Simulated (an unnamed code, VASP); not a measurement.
## SnTe2: VASP beside the unnamed code

```
Sn Te
1.0
     2.07756    1.19948    6.19924
    -2.07756    1.19948    6.19924
     0.00000   -2.39896    6.19924
Sn Te
1 2
Direct
  0.99893 0.99893 0.99893
  0.43602 0.43602 0.43602
  0.23172 0.23172 0.23172
```

The cell was built by a generator and needn't be a form met in nature.

Alike in both runs: task single point; functional PBE; k mesh 6 × 6 × 6; occupations fermi-dirac, width 0.02 eV; no spin polarisation.

|  | VASP | unnamed code |
| --- | --- | --- |
| version | VASP 6.6.1 | unnamed code |
| potentials or method | VASP PAW PBE potentials, release 64 (Sn_d, Te) | plane waves, PAW |
| plane-wave cutoff (eV) | 520 | 420 |
| valence electrons in the cell | 26 | 46 |

|  | VASP | unnamed code | unnamed code less VASP |
| --- | --- | --- | --- |
| pressure (GPa) | 1.7 | 1.8 | +0.02 |
| largest component of the traceless stress (GPa) | 0.11 | 0.10 | -0.005 |
| rms of the force components (eV/Å) | 0.112 | 0.108 | -0.0041 |

Atom by atom the forces differ by 0.004 eV/Å (rms over components). The two sets of potentials don't hold the same shells in valence.

Spin-orbit coupling is left out, which matters for the levels of Te.

Time and hardware:

|  | VASP | unnamed code |
| --- | --- | --- |
| wall time | not given | 5.1 s |
| run on | 1 core | 4 threads |
| processor | Intel Xeon Platinum 8259CL (Skylake/Cascade Lake) | not recorded |
| launch command | `mpirun -np 1 vasp_std > vasp.out` | `dft run input.yaml --threads 4 --pin off --max-ram 3686MiB --backend cpu --events-out ev --progress --plain --runs-dir out` |

Each time is that of a single run on a shared host, so it is rough. A time includes anything else that the run computed. The unnamed code was a development build. These times show the scale of the cost.
